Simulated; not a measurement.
input.yaml

```yaml
crystal:
  lattice:
    - [2.6726996325, 0.0, 0.0]
    - [0.0, 2.6726996325, 0.0]
    - [0.0, 0.0, 2.6726996325]
  atoms:
    - { symbol: Au, position: [0.0, 0.0, 0.0] }
hamiltonian:
  xc: pbe
  pseudopotentials:
    kind: paw
    paw:
      Au: "pseudopotentials/Au.paw"
basis:
  ecutwfc: 420
  fft_grid_basis: typed
kpoints:
  mp_grid: { grid: [13, 13, 13], shift: [0, 0, 0] }
magnetization:
  spin_polarized: false
scf:
  occupations: { method: fermi_dirac, width: 0.1 }
  lower_state_search: "off"
output:
  stress: true
```

and its output:

```
Engine: dft, x86_64-unknown-linux-gnu
Pseudopotentials: kind: paw
Pseudopotential: Au, paw, valence charge 19, recommended cutoff 420 eV (normal) 
Functional definition: PBE
  parameter kappa = 0.804
  parameter beta = 0.06672455060314922
  exchange = pbe_x(kappa = kappa, mu = beta*pi^2/3)
  correlation = pbe_c(beta = beta)
Crystal: 1 atoms, lattice volume = 19.092 Å³
Basis set: ecut = 420 eV, 365 PW (Γ)
Bands: 14, of which v1, the nominal top of the filled ones, is band 10 counted from 1 (9 counted from 0)
Symmetry: 48 space group operations
Space group: Pm-3m (ITA 221), of the structure as read, at distance tolerance 2.7e-5 Å
k-points: 84 of 2197
Non-local potential: Au, projectors of the file, l = 0: 3, l = 1: 2, l = 2: 2, l = 3: 1
PAW form: soft (Blöchl's): semilocal exchange-correlation on the pseudo side does not see the compensation charge
PAW one-centre angular grid: Au, 590 points (default); XC on 64 Gauss nodes
Initial density: superposition of atomic densities (neutral atoms: chi_scale 0, normalization atom), corrected by the library's trained network
Initial wavefunctions: pseudopotential atomic-orbital guess
Functional: x = pbe(κ = 0.804, μ = 0.2195149727645171), c = pbe(β = 0.06672455060314922)
SCF iter   1: F=—  HF=-13149.081712 eV  |F-HF|=—  |Δ(HF+E_count)|=         —  Δρ=4.28e-3  dr2=2.56e-3  ethr=1.77e-3  ⟨swp⟩=4.9  Hψ=6062  notcnv=0
SCF iter   2: F=—  HF=-13149.081683 eV  |F-HF|=—  |Δ(HF+E_count)|=   2.94e-5  Δρ=1.63e-3  dr2=3.32e-4  ethr=1.35e-5  ⟨swp⟩=2.5  Hψ=2421  notcnv=0
SCF iter   3: F=—  HF=-13149.081640 eV  |F-HF|=—  |Δ(HF+E_count)|=   4.27e-5  Δρ=8.04e-4  dr2=2.77e-5  ethr=1.75e-6  ⟨swp⟩=2.4  Hψ=1777  notcnv=0
SCF iter   4: F=—  HF=-13149.081669 eV  |F-HF|=—  |Δ(HF+E_count)|=   2.89e-5  Δρ=3.56e-5  dr2=1.63e-7  ethr=1.46e-7  ⟨swp⟩=2.0  Hψ=1736  notcnv=0
iter 5 did not close the SCF: its close was put off for the readings that it lacked (scf_convergence_deferred on its scf_iter line)
SCF iter   5: F=-13149.081669 eV  HF=-13149.081669 eV  |F-HF|=1.22e-9  |Δ(HF+E_count)|=   1.76e-7  Δρ=4.14e-6  dr2=1.21e-9  ethr=8.59e-10  ⟨swp⟩=2.0  Hψ=1543  notcnv=0
SCF iter   6: F=-13149.081669 eV  HF=-13149.081669 eV  |F-HF|=4.18e-11  |Δ(HF+E_count)|=   1.47e-9  Δρ=6.52e-7  dr2=1.86e-11  ethr=6.38e-12  ⟨swp⟩=1.4  Hψ=3176  notcnv=0
SCF 1 converged in 6 iterations: F = -13149.081669 eV  dr2 = 1.86e-11
SCF converged after 6 iterations
Free energy (F): -13149.081669 eV
Harris-Foulkes:  -13149.081669 eV  (|F-HF|=4.18e-11)
Internal energy: -13149.069852 eV  (E = F + TS)
E sigma→0 (E₀):  -13149.075761 eV
Entropy (-TS):   -0.011817 eV (-11.817 meV/atom)
Fermi energy:    17.327311 eV
--- Per-component energies (eV) ---
  E_band       = -258.811382
  E_kinetic    = 605.975844
  E_local      = -1967.903122  (includes V_loc(G=0)·N_el)
  E_nonlocal   = 73.663040
  E_hartree    = 833.393475
  E_xc         = -228.314102
  E_vxc        = -275.619160  (∫ρ·V_xc dr)
  E_paw        = -9706.682934  (= ΣΔE_a)
  E_vpaw       = -361.716346  (= ΣTr[D̂ρ^β])
  E_aug_tail   = 0.001397  (compensation charges beyond the density's cutoff)
  E_ewald      = -2759.203450
  E_smearing   = -0.011817  (= −TS)
  E_closure    = 0.000000  (closes the sum)
  Σ components = -13149.081669   (vs F -13149.081669, Δ=0.00e0)
--- Stress (GPa, compression-positive) ---
       11.102840       0.000000       0.000000
       -0.000000      11.102840       0.000000
       -0.000000       0.000000      11.102840
  P = ⅓ Tr σ = 11.1028 GPa (111.028 kbar)
```

Command:

```sh
dft run input.yaml --threads 1 --pin off --max-ram 3584MiB --backend cpu --events-out ev --progress --plain --runs-dir out
```

On 1 thread of Intel(R) Xeon(R) Platinum 8259CL CPU @ 2.50GHz (Skylake/Cascade Lake) (shared host) this took about 2.6 s of wall time and 2.2 s of CPU time.
